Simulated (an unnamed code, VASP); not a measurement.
**CuO: VASP beside the unnamed code**

INCAR

```
  PREC = Accurate
  ENCUT = 400
  EDIFF = 1E-6
  ISMEAR = -1
  SIGMA = 0.05
  LREAL = False
  LASPH = True
  NELM = 100
  ALGO = Normal
  ISIF = 2
  LWAVE = False
  LCHARG = False
  LMAXMIX = 4
  GGA = PE
  NBANDS = 16
```

Contents of KPOINTS:

```
regular mesh
0
Gamma
  11 11 10
```

The input POSCAR:

```
CuO
1.0
    2.8363251100      0.0000000000      0.0000000000
   -1.4181625500      2.4563296000      0.0000000000
    0.0000000000      0.0000000000      2.7681127800
Cu O
1 1
Direct
    0.0000000000      0.0000000000      0.0000000000
    0.6666666667      0.3333333333      0.5000000000
```

The input KPOINTS_OPT:

```
path GMKGALHA,LM,KH
15
line-mode
reciprocal
 0.0000000000  0.0000000000  0.0000000000  G
 0.5000000000  0.0000000000  0.0000000000  M

 0.5000000000  0.0000000000  0.0000000000  M
 0.3333333333  0.3333333333  0.0000000000  K

 0.3333333333  0.3333333333  0.0000000000  K
 0.0000000000  0.0000000000  0.0000000000  G

 0.0000000000  0.0000000000  0.0000000000  G
 0.0000000000  0.0000000000  0.5000000000  A

 0.0000000000  0.0000000000  0.5000000000  A
 0.5000000000  0.0000000000  0.5000000000  L

 0.5000000000  0.0000000000  0.5000000000  L
 0.3333333333  0.3333333333  0.5000000000  H

 0.3333333333  0.3333333333  0.5000000000  H
 0.0000000000  0.0000000000  0.5000000000  A

 0.5000000000  0.0000000000  0.5000000000  L
 0.5000000000  0.0000000000  0.0000000000  M

 0.3333333333  0.3333333333  0.0000000000  K
 0.3333333333  0.3333333333  0.5000000000  H
```

Contents of input.yaml:

```yaml
crystal:
  lattice:
    - [2.83632511, 0.0, 0.0]
    - [-1.41816255, 2.4563296, 0.0]
    - [0.0, 0.0, 2.76811278]
  atoms:
    - { symbol: Cu, position: [0.0, 0.0, 0.0] }
    - { symbol: O, position: [0.6666666667, 0.3333333333, 0.5] }
hamiltonian:
  xc: pbe
  pseudopotentials: { kind: paw }
kpoints:
  mp_grid: { grid: [11, 11, 10] }
  band_path:
    path:
      - [[0.0, 0.0, 0.0], [0.5, 0.0, 0.0], [0.3333333333, 0.3333333333, 0.0], [0.0, 0.0, 0.0], [0.0, 0.0, 0.5], [0.5, 0.0, 0.5], [0.3333333333, 0.3333333333, 0.5], [0.0, 0.0, 0.5]]
      - [[0.5, 0.0, 0.5], [0.5, 0.0, 0.0]]
      - [[0.3333333333, 0.3333333333, 0.0], [0.3333333333, 0.3333333333, 0.5]]
    npoints: 14
scf:
  occupations: { method: fermi_dirac, width: 0.05 }
  n_extra_bands: 6
output:
  forces: true
  stress: true
  eigenvalues: true
  fatbands: false
  write_density: true
  write_potential: true
  elf: true
  volumetric_format: npy
```

Measurements of this composition are mostly on another form, of space group No. 15.

Alike in both runs: task band structure; functional PBE; k mesh 11 × 11 × 10; occupations fermi-dirac, width 0.05 eV; no spin polarisation.

```csv
,VASP,unnamed code
version,VASP 6.6.1,unnamed code
potentials or method,"VASP PAW PBE potentials, release 64 (Cu, O_s)",unnamed-code PAW
plane-wave cutoff (eV),400,420
valence electrons in the cell,17,25
```

|  | VASP | unnamed code | unnamed code less VASP |
| --- | --- | --- | --- |
| gap on the k mesh at the Fermi level (eV) | none | none | - |
| pressure (GPa) | -0.8 | -0.5 | +0.32 |
| largest component of the traceless stress (GPa) | 6.87 | 6.86 | -0.013 |

A gap of «none» marks a metal or a gap that the smearing closes. The two sets of potentials don't hold the same shells in valence.

Caveats: an odd number of electrons without spin polarisation forces a metal; a magnetic or distorted state may lie lower; the run has no spin polarisation; semilocal functionals often make such compounds metallic where correlation or magnetic order opens a gap, which also shifts bond lengths; the pressure holds a Pulay correction of +0.7 GPa for the finite cutoff (unnamed code).

How long it took:

|  | VASP | unnamed code |
| --- | --- | --- |
| wall time | not given | 3.7 s |
| run on | 1 core | 2 threads |
| processor | Intel Xeon 6975P-C (Granite Rapids) | Arm Neoverse V1 |
| launch command | `mpirun -np 1 vasp_std > vasp.out` | `dft run input.yaml --threads 2 --pin off --max-ram 5632MiB --backend cpu --events-out ev --progress --plain --runs-dir out` |

Each run was timed once on a host shared with other jobs, which can slow it. A time includes anything else that the run computed. The unnamed code was a development build.
